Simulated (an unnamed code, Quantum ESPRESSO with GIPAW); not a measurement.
## Shieldings and field gradients in NH4I

Aim: the magnetic shielding tensor of every site in NH4I and the field gradients at its nuclei.

Program: Quantum ESPRESSO with GIPAW 8.0dev (patched build). Level of theory: DFT, PBEsol, plane-wave PAW (pslibrary 1.0.0 recipes), scalar-relativistic, GIPAW; a patched development version of the program. Results are calculated unless marked as measured.

### 1. The structure

It takes space group Imm2 (No. 44, orthorhombic). The conventional cell has a = 5.283 Å, b = 7.248 Å, c = 5.039 Å, α = 90.00°, β = 90.00°, γ = 90.00°. Nearest to I lie 2 H at 2.46 Å. Nearest to N lie 4 H at 1.04 to 1.05 Å. Nearest to H lie 1 N at 1.04 Å. Nearest to H lie 1 N at 1.05 Å. Farther neighbours and most contacts between anions are not listed.

The cell is a computed entry of the Materials Project; it need not be the form that is stable at ambient conditions.

This structure had its atoms relaxed beforehand (DFT, PBEsol, plane-wave PAW (pslibrary 1.0.0 recipes), Quantum ESPRESSO with GIPAW), starting from the database entry, since shieldings follow bond lengths closely.

### 2. Self-consistent run

First the ground state. The response equations take the occupied wavefunctions as exact, so conv_thr is set much tighter than for an energy. No empty states are asked for: the response is solved without them. The mesh has a spacing of 0.35 Å⁻¹ at most. The PAW files were made with ld1.x from the pslibrary 1.0.0 recipes, with GIPAW reconstruction switched on.

The input, scf.in:

```
&control
  calculation = 'scf'
  prefix = 'x'
  outdir = './tmp/'
  pseudo_dir = './'
/
&system
  ibrav = 0
  nat = 6
  ntyp = 3
  ecutwfc = 55
  ecutrho = 340
  nbnd = 8
/
&electrons
  conv_thr = 1.0d-10
  mixing_beta = 0.7
  electron_maxstep = 100
/
ATOMIC_SPECIES
  I 126.904 I.pbesol-n-kjpaw_psl.1.0.0-gipaw.UPF
  N 14.007 N.pbesol-n-kjpaw_psl.1.0.0-gipaw.UPF
  H 1.008 H.pbesol-kjpaw_psl.1.0.0-gipaw.UPF
CELL_PARAMETERS angstrom
  -2.64153519 3.62379791 2.51964179
  2.64153519 -3.62379791 2.51964179
  2.64153519 3.62379791 -2.51964179
ATOMIC_POSITIONS crystal
  I 0.52933354 0.02933354 0.50000000
  N 0.98750273 0.98750273 -0.00000000
  H 0.98290572 0.10192341 0.88098231
  H 0.22094110 0.10192341 0.11901769
  H 0.86515897 0.70350042 0.83834145
  H 0.86515897 0.02681752 0.16165855
K_POINTS automatic
  5 5 5 0 0 0
```

Started as:

```console
$ mpirun -np 4 pw.x -nk 4 -in scf.in > scf.out
```

Output:

```text
[...]
as large as its charge; the limit is 4.5
     Functions over the limit replaced by smooth ones with the moment of the charge, as mend_augmentation asks: 1
[...]
as large as its charge; the limit is 4.5
     Functions over the limit replaced by smooth ones with the moment of the charge, as mend_augmentation asks: 2
     This moves results (see INPUT_PW). Waves and levels in the save fit builds from 8.0dev_s219 on
     using ibrav=0 with symmetry is DISCOURAGED, use correct ibrav instead

     bravais-lattice index     =            0
     lattice parameter (alat)  =       9.7203  a.u.
     unit-cell volume          =     651.0521 (a.u.)^3
     number of atoms/cell      =            6
     number of atomic types    =            3
     number of electrons       =        16.00
     number of Kohn-Sham states=            8
     kinetic-energy cutoff     =      55.0000  Ry
     charge density cutoff     =     340.0000  Ry
     scf convergence threshold =      1.0E-10
     mixing beta               =       0.7000
     number of iterations used =            8  plain     mixing
     Exchange-correlation= SLA-PW-PSX-PSC
                           (   1   4  10   8   0   0   0)
[...]
I                 7.00   126.90400     I ( 1.00)
     N                 5.00    14.00700     N ( 1.00)
     H                 1.00     1.00800     H ( 1.00)

      4 Sym. Ops. (no inversion) found
[...]
number of k points=    27
[...]
Dense  grid:    68919 G-vectors     FFT dimensions: (  60,  60,  60)

     Smooth grid:    35905 G-vectors     FFT dimensions: (  45,  45,  45)

     Check: negative core charge=   -0.000002

     Initial potential from superposition of free atoms

     starting charge      15.9999, renormalised to      16.0000
     Starting wfcs are   12 randomized atomic wfcs

     Self-consistent Calculation

     iteration #  1     ecut=    55.00 Ry     beta= 0.70
     Davidson diagonalization with overlap
     ethr =  1.00E-02,  avg # of iterations =  2.0

     total energy              =    -405.37969372 Ry
     estimated scf accuracy    <       0.41541067 Ry

     iteration #  2     ecut=    55.00 Ry     beta= 0.70
     Davidson diagonalization with overlap
     ethr =  2.60E-03,  avg # of iterations =  2.0

     total energy              =    -405.49899839 Ry
     estimated scf accuracy    <       0.18969632 Ry

     iteration #  3     ecut=    55.00 Ry     beta= 0.70
     Davidson diagonalization with overlap
     ethr =  1.19E-03,  avg # of iterations =  2.0

     total energy              =    -405.53182002 Ry
     estimated scf accuracy    <       0.00480337 Ry

[...]
total energy              =    -405.53342362 Ry
[...]
iteration # 10     ecut=    55.00 Ry     beta= 0.70
     Davidson diagonalization with overlap
     ethr =  4.55E-11,  avg # of iterations =  2.1

     total energy              =    -405.53342362 Ry
     estimated scf accuracy    <          1.2E-09 Ry

     iteration # 11     ecut=    55.00 Ry     beta= 0.70
     Davidson diagonalization with overlap
     ethr =  7.32E-12,  avg # of iterations =  2.0

     End of self-consistent calculation
     [one-electron energies left out]

!    total energy              =    -405.53342362 Ry
     total all-electron energy =    -14340.907553 Ry
     estimated scf accuracy    <          1.5E-11 Ry

     The total energy is the sum of the following terms:
     one-electron contribution =     -21.72985282 Ry
     hartree contribution      =      15.99716392 Ry
     xc contribution           =     -24.12810392 Ry
     ewald contribution        =     -27.49735982 Ry
     one-center paw contrib.   =    -348.17527098 Ry

     convergence has been achieved in  11 iterations
[...]
JOB DONE.
```

Run time: 13 s. Hardware: 4 MPI ranks of AMD EPYC 7B13 (Zen 3), shared host; peak memory 0.65 GiB.

It converged in 11 cycles to an estimated accuracy of 1e-11 Ry, on 27 irreducible k-points.

### 3. Shieldings

A uniform field breaks periodicity, so gipaw.x applies it as a wave of small q and takes the limit. It solves for the first-order states, builds the induced current and gets the field at each nucleus by Biot–Savart; the PAW spheres add what the smooth waves miss near the nuclei. pawproj makes the reconstruction use the PAW data sets' own projectors.

The input, nmr.in:

```
&inputgipaw
  job = 'nmr'
  prefix = 'x'
  tmp_dir = './tmp/'
  restart_mode = 'from_scratch'
  verbosity = 'low'
  q_gipaw = 0.01
  spline_ps = .true.
  conv_threshold = 1.0d-11
  use_nmr_macroscopic_shape = .false.
  pawproj(1) = .true.
  pawproj(2) = .true.
  pawproj(3) = .true.
/
```

Started as:

```console
$ mpirun -np 4 gipaw.x -in nmr.in > nmr.out
```

Output:

```text
[banner, memory and clock lines left out]
[a note of our patched build left out]

     Parallelizing q-star over 1 images

     IMPORTANT: XC functional enforced from input :
     Exchange-correlation= PBESOL
                           (   1   4  10   8   0   0   0)
     Any further DFT definition will be discarded
     Please, verify this is what you really want

     In I.pbesol-n-kjpaw_psl.1.0.0-gipaw.UPF the largest augmentation function (projectors 1 and 4, L = 1) is 6.5 times
     as large as its charge; the limit is 4.5
     Functions over the limit replaced by smooth ones with the moment of the charge, as in the saved run: 1

     In N.pbesol-n-kjpaw_psl.1.0.0-gipaw.UPF the largest augmentation function (projectors 1 and 4, L = 1) is 9.4 times
     as large as its charge; the limit is 4.5
     Functions over the limit replaced by smooth ones with the moment of the charge, as in the saved run: 2

     Check: negative core charge=   -0.000002
[...]
projs nearly linearly dependent: l=0  n1,n2= 1, 2  s=  0.99970544
[...]
alpha_pv=     36.2563 eV

     spline_ps is .false., expect some extrapolation errors

     q-space interpolation up to    66.00 Rydberg

     GIPAW job: nmr
     NMR macroscopic correction: no
[...]
Computing the magnetic susceptibility     isolve=0    ethr=  0.1000E-10
     Starting from scratch
     k-point #    1 of    27      pool #  1    cpu time:       1.5
[...]
End of magnetic susceptibility calculation

     f-sum rule (1st term):
           -16.3425         -0.0000          0.0000
            -0.0000        -16.3467          0.0000
             0.0000          0.0000        -16.3446

     f-sum rule (2nd term):
            -0.1052         -0.0000          0.0000
             0.0000         -0.1013          0.0000
             0.0000          0.0000         -0.1036

     f-sum rule (should be   -16.4464):
           -16.4477         -0.0000          0.0000
            -0.0000        -16.4480          0.0000
             0.0000          0.0000        -16.4481

[... susceptibilities left out ...]
     Contributions to the NMR chemical shifts: -------------------------------

     Macroscopic shape contribution in ppm:                    0.00
             0.0000          0.0000          0.0000
             0.0000          0.0000          0.0000
             0.0000          0.0000          0.0000

     Core contribution in ppm:

     Atom  1  I   pos: (  0.000000  0.704504  0.028738)  core sigma:        5695.55
     Atom  2  N   pos: (  0.000000  0.000000  0.967446)  core sigma:         235.22
     Atom  3  H   pos: (  0.000000  1.241312  0.099853)  core sigma:           0.00
     Atom  4  H   pos: (  0.000000  0.167697  0.099853)  core sigma:           0.00
     Atom  5  H   pos: (  0.347505  0.704504  0.357742)  core sigma:           0.00
     Atom  6  H   pos: ( -0.347505  0.704504  0.357742)  core sigma:           0.00

     Bare contribution in ppm:

     Atom  1  I   pos: (  0.000000  0.704504  0.028738)  bare sigma:          55.99
[...]
Atom  2  N   pos: (  0.000000  0.000000  0.967446)  bare sigma:          26.12
[...]
Atom  3  H   pos: (  0.000000  1.241312  0.099853)  bare sigma:          15.49
[...]
Atom  4  H   pos: (  0.000000  0.167697  0.099853)  bare sigma:          15.49
[...]
Atom  5  H   pos: (  0.347505  0.704504  0.357742)  bare sigma:          12.65
[...]
Atom  6  H   pos: ( -0.347505  0.704504  0.357742)  bare sigma:          12.65
[...]
Diamagnetic contribution in ppm:

     Atom  1  I   pos: (  0.000000  0.704504  0.028738)  dia sigma:          -2.00
[...]
Atom  2  N   pos: (  0.000000  0.000000  0.967446)  dia sigma:           7.37
[...]
Atom  3  H   pos: (  0.000000  1.241312  0.099853)  dia sigma:           1.00
[...]
Atom  4  H   pos: (  0.000000  0.167697  0.099853)  dia sigma:           1.00
[...]
Atom  5  H   pos: (  0.347505  0.704504  0.357742)  dia sigma:           0.97
[...]
Atom  6  H   pos: ( -0.347505  0.704504  0.357742)  dia sigma:           0.97
[...]
Paramagnetic contribution in ppm:

     Atom  1  I   pos: (  0.000000  0.704504  0.028738)  para sigma:       -1897.87
[...]
Atom  2  N   pos: (  0.000000  0.000000  0.967446)  para sigma:         -55.11
[...]
Atom  3  H   pos: (  0.000000  1.241312  0.099853)  para sigma:           0.00
[...]
Atom  4  H   pos: (  0.000000  0.167697  0.099853)  para sigma:           0.00
[...]
Atom  5  H   pos: (  0.347505  0.704504  0.357742)  para sigma:           0.00
[...]
Atom  6  H   pos: ( -0.347505  0.704504  0.357742)  para sigma:           0.00
[...]
Paramagnetic US occ-occ contribution in ppm:

     Atom  1  I   pos: (  0.000000  0.704504  0.028738)  para_oo sigma:          -1.54
[...]
Atom  2  N   pos: (  0.000000  0.000000  0.967446)  para_oo sigma:          -0.07
[...]
Atom  3  H   pos: (  0.000000  1.241312  0.099853)  para_oo sigma:           0.00
[...]
Atom  4  H   pos: (  0.000000  0.167697  0.099853)  para_oo sigma:           0.00
[...]
Atom  5  H   pos: (  0.347505  0.704504  0.357742)  para_oo sigma:           0.00
[...]
Atom  6  H   pos: ( -0.347505  0.704504  0.357742)  para_oo sigma:           0.00
[...]
Paramagnetic US L_R Q_R contribution in ppm:

     Atom  1  I   pos: (  0.000000  0.704504  0.028738)  para_lq sigma:         827.45
[...]
Atom  2  N   pos: (  0.000000  0.000000  0.967446)  para_lq sigma:         -46.07
[...]
Atom  3  H   pos: (  0.000000  1.241312  0.099853)  para_lq sigma:           0.00
[...]
Atom  4  H   pos: (  0.000000  0.167697  0.099853)  para_lq sigma:           0.00
[...]
Atom  5  H   pos: (  0.347505  0.704504  0.357742)  para_lq sigma:           0.00
[...]
Atom  6  H   pos: ( -0.347505  0.704504  0.357742)  para_lq sigma:           0.00
[...]
Total NMR chemical shifts in ppm: ---------------------------------------
     (adopting the Simpson convention for anisotropy and asymmetry)-----------

     Atom  1  I   pos: (  0.000000  0.704504  0.028738)  Total sigma:        4677.58
          4670.5726          0.0000         -0.0000
             0.0000       4688.9966          0.0000
            -0.0000          0.0000       4673.1749

     I       1    anisotropy:     17.12    eta:    0.2280
[...]
Atom  2  N   pos: (  0.000000  0.000000  0.967446)  Total sigma:         167.46
           167.3551         -0.0000          0.0000
            -0.0000        167.3931          0.0000
             0.0000          0.0000        167.6456

     N       2    anisotropy:      0.27    eta:    0.2102
[...]
Atom  3  H   pos: (  0.000000  1.241312  0.099853)  Total sigma:          16.49
            10.1171         -0.0000         -0.0000
             0.0000         25.5965         -4.9646
            -0.0000         -5.5853         13.7523

     H       3    anisotropy:     16.67    eta:    0.1463
[...]
Atom  4  H   pos: (  0.000000  0.167697  0.099853)  Total sigma:          16.49
[... its tensor is left out ...]
     Atom  5  H   pos: (  0.347505  0.704504  0.357742)  Total sigma:          13.62
            21.3139         -0.0000         14.0132
             0.0000          4.4366          0.0000
            13.6162          0.0000         15.1058

     H       5    anisotropy:     28.13    eta:    0.0206
[...]
Atom  6  H   pos: ( -0.347505  0.704504  0.357742)  Total sigma:          13.62
[... its tensor is left out ...]
```

Elapsed: 82 s, on 4 MPI ranks; peak memory 0.41 GiB; 5.5 min of CPU time.

The f-sum rule is met to 0.0017 of 16.4 (0.01 %). Converged shieldings require that this miss be small, but a small miss does not prove them. This build smooths some augmentation functions of the files as it reads them, which, it says, moves results; by how much was not measured here.

From the symmetric part of each tensor, with principal values σ11 ≤ σ22 ≤ σ33: σ_iso is their mean, the span is σ33 − σ11 and the skew 3(σ_iso − σ22)/span. (gipaw.x prints an anisotropy in another convention.)

| site | atom no. | atoms in cell | σ_iso (ppm) | span (ppm) | skew |
| --- | --- | --- | --- | --- | --- |
| I | 1 | 1 | 4678 | 18 | 0.72 |
| N | 2 | 1 | 167.5 | 0.3 | - |
| H(1) | 3 | 2 | 16.49 | 17.49 | 0.81 |
| H(2) | 5 | 2 | 13.62 | 28.32 | 0.97 |

The macroscopic shape term is switched off. For a spherical sample the valence susceptibility of this run would add about 7 ppm to every site, a rough estimate, since the susceptibility converges slowly and lacks part of the PAW terms. Differences within the crystal don't depend on it, but shieldings of different compounds can't be compared to better than a few ppm without it.

In this run the largest span is that of H(2) (site symmetry m), with principal values 4.05, 4.44 and 32.37 ppm. On H(2) the most shielded direction lies along its short bond to N.

(Continued in part 2 of 2.)

[Banner, clock, file and message-heading lines were taken out of the pw.x and gipaw.x logs.]

[Logs are printed without paths, hosts, clocks, repeated set-up lines and the standing remarks that a program may print on its own settings, such as how far it seeks lower states.]

[Hosts, paths, dates, database ids (printed as entryN), source tags and the programs' standing remarks are cut or masked in the printed files.]

[Where no reference line passes its bar on scatter, no shift is given, so a measured shift of this compound may stand uncompared.]
